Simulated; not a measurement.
Method: DFT PBE, scalar-relativistic, plane waves, PAW. Several structures of Ti3SiPd from a search were relaxed, and the powder pattern of one of them was computed from 10° to 70° in 2θ (λ = 1.5406 Å).

Cu Kα1 powder pattern (kinematic, no thermal factors).
```csv
2θ (°),relative intensity
18.04,43
19.70,5
26.84,40
28.01,18
33.51,100
36.54,13
40.02,63
41.85,2
44.22,16
44.99,1
46.66,62
48.85,15
55.30,15
56.10,7
57.89,20
59.29,1
60.05,4
61.16,6
64.92,3
65.52,3
68.57,21
```

Question: Which structure gives it?
A.

```
Ti Si Pd
1.0
     4.50181    0.00000    0.00000
     0.00000    4.50181    0.00000
     0.00000    0.00000    4.91453
Ti Si Pd
3 1 1
Direct
  0.50000 0.00000 0.37855
  0.00000 0.50000 0.37855
  0.50000 0.50000 0.71795
  0.50000 0.50000 0.20933
  0.00000 0.00000 0.70630
```

B.

```
Ti Si Pd
1.0
     3.49658    0.00000    0.00000
     0.00000    3.49658    0.00000
     0.00000    0.00000    7.43219
Ti Si Pd
3 1 1
Cartesian
  1.7483 1.7483 2.4986
  1.7483 1.7483 4.9336
  0.0000 0.0000 0.0000
  0.0000 0.0000 3.7161
  1.7483 1.7483 0.0000
```

C.

```
Ti Si Pd
1.0
     4.76513   -4.87723    0.00000
     4.76513    4.87723    0.00000
     0.00000    0.00000    3.48496
Ti Si Pd
6 2 2
Direct
  0.16200 0.83800 0.50000
  0.83800 0.16200 0.50000
  0.32220 0.32220 0.50000
  0.67780 0.67780 0.50000
  0.00000 0.50000 0.00000
  0.50000 0.00000 0.00000
  0.12784 0.12784 0.00000
  0.87216 0.87216 0.00000
  0.36655 0.63345 0.00000
  0.63345 0.36655 0.00000
```

Answer: A. Its strongest line, at 2θ = 33.51°, has d = λ/(2 sin θ) = 2.672 Å and is the (1 1 1) reflection of the conventional P4mm cell with a = 4.502 Å, c = 4.915 Å. The others have their strongest lines at 36.3° (P4/mmm); 39.0° (Cmmm). In energy it lies 677 meV/atom above the lowest of those shown.

These are computed cells and needn't be stable.

Timing: 3 of the runs behind this (PBE cell relaxation; inputs of 5 to 10 atoms) needed 1.8 to 13 min of wall time each, on one thread of AMD EPYC (Zen 3). Launch command: `dft run input.yaml --threads 1 --pin off --max-ram 2560MiB --backend cpu --events-out ev --progress --plain --runs-dir out`. The hosts were shared, so the times are rough. The program was a development build.
